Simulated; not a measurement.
**Relaxing Si3Au**

The calculation used DFT PBE, scalar-relativistic, plane waves, PAW. Cutoff 420 eV, Γ-centred k mesh, Gaussian smearing, no spin polarisation in the final step.

Si3Au was placed on the AlF3 structure type (R-3c, No. 167), with Au in place of Al, Si in place of F, at a guessed volume.

```xyz
8
Lattice="2.8709 1.6575 4.8313 -2.8709 1.6575 4.8313 0.0000 -3.3150 4.8313" Properties=species:S:1:pos:R:3 pbc="T T T"
Si   -0.4163   -1.6575    6.0391
Si    1.6436    0.4682    6.0391
Si   -1.2273    1.1892    6.0391
Si    0.4163    1.6575    8.4548
Si   -1.6436   -0.4682    8.4548
Si    1.2273   -1.1892    8.4548
Au    0.0000    0.0000    7.2470
Au    0.0000    0.0000    0.0000
```

Cell and atoms relax at zero pressure; the relaxation can't lower the symmetry of the start. After a coarse first stage the cell is made exact in the group found at 0.06 Å.

Energies over the elements count from the elements' standard structures at the same level, with no empirical corrections.

Task: Describe the relaxed structure.

Result: It keeps R-3c (No. 167), but not the shape of the type it started on. Conventional cell: a = 6.027 Å, c = 12.871 Å. Si is coordinated by 2 Au at 2.54 Å, 2 Si at 2.60 Å and 2 Si at 2.76 Å; Au has 6 Si at 2.54 Å.

```xyz
8
Lattice="3.0137 1.7400 4.2902 -3.0137 1.7400 4.2902 0.0000 -3.4799 4.2902" Properties=species:S:1:pos:R:3 pbc="T T T"
Si    1.5034    0.0000    9.6530
Si   -0.7517    1.3020    9.6530
Si   -0.7517   -1.3020    9.6530
Si   -1.5034    0.0000    3.2177
Si    0.7517   -1.3020    3.2177
Si    0.7517    1.3020    3.2177
Au    0.0000    0.0000    6.4353
Au    0.0000    0.0000    0.0000
```

Task: What are its volume, energy, density and gap?

Result: The volume per atom is 16.87 Å³. The density is 6.92 g/cm³ and the energy over the elements is 0.28 eV/atom. The gap on the 12×12×12 mesh is 0 eV (a metal).

The final run used a 12×12×12 mesh on its 8-atom cell and 0.10 eV smearing. For metals, differences of a few meV/atom aren't resolved. Spin–orbit coupling is left out. Symmetry constrained the relaxation, so the result can be a saddle point. The steps took about 5 core-minutes in all.